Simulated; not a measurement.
Method: DFT PBE, scalar-relativistic, plane waves, PAW. All cells share a 420 eV cutoff and Γ-centred k meshes spaced at most about 0.3 Å⁻¹ (about 0.25 or finer for metals, 2π included). No spin polarisation.

Each guess is relaxed in cell and atoms at zero pressure, on a coarse mesh first where it starts far from rest and then on a converged one. The steps can't lower the symmetry of the start, but it can rise. Energies are static (0 K, no zero-point motion).

Two unrelaxed guesses for Zr3B:

Guess 1.

```yaml
crystal:
  lattice:
    - [-2.28537, 2.28537, 2.90911]
    - [2.28537, -2.28537, 2.90911]
    - [2.28537, 2.28537, -2.90911]
  atoms:
    - { symbol: Zr, position: [0.50000, 0.00000, 0.50000] }
    - { symbol: Zr, position: [0.00000, 0.50000, 0.50000] }
    - { symbol: Zr, position: [0.00000, 0.00000, 0.00000] }
    - { symbol: B, position: [0.50000, 0.50000, 0.00000] }
```

Guess 2.

```yaml
crystal:
  lattice:
    - [4.22882, 0.00000, 0.00000]
    - [0.00000, 4.22882, 0.00000]
    - [0.00000, 0.00000, 3.65521]
  atoms:
    - { symbol: Zr, position: [0.50000, 0.50000, 0.00000] }
    - { symbol: Zr, position: [0.00000, 0.50000, 0.50000] }
    - { symbol: Zr, position: [0.50000, 0.00000, 0.50000] }
    - { symbol: B, position: [0.00000, 0.00000, 0.00000] }
```

**Question.** Where do they end, and which end is lower?

**Answer.** Guess 2 ends lower, by 0.61 eV/atom. Guess 1: I4/mmm at 15.2 Å³/atom → Im-3m at 19.7 Å³/atom; Guess 2: P4/mmm at 16.3 Å³/atom → Pm-3m (Cu3Au (L1_2) type) at 17.9 Å³/atom. Counting Zr atoms around B (those within 1.25 times the shortest such distance or 1.15 times the sum of covalent radii), the end of guess 1 has B 6 and the end of guess 2 has B 12. End of guess 1. Conventional cell: a = 5.403 Å. Around Zr lie 2 B at 2.70 Å, 4 Zr at 2.70 Å, 4 B at 3.82 Å and 8 Zr at 3.82 Å; around B lie 6 Zr at 2.70 Å. End of guess 2. Conventional cell: a = 4.153 Å. Zr is surrounded by 4 B at 2.94 Å and 8 Zr at 2.94 Å; around B lie 12 Zr at 2.94 Å.

Ends held by symmetry can be saddle points. Neither end is the lowest form computed: that has the anti-AlF3 type, space group R-3c (No. 167) and lies 0.38 eV/atom below the better end. Even the lowest of the cells shown lies +0.21 eV/atom against the elements. Some types were kept out of the candidates beforehand, so the set may lack a known form.
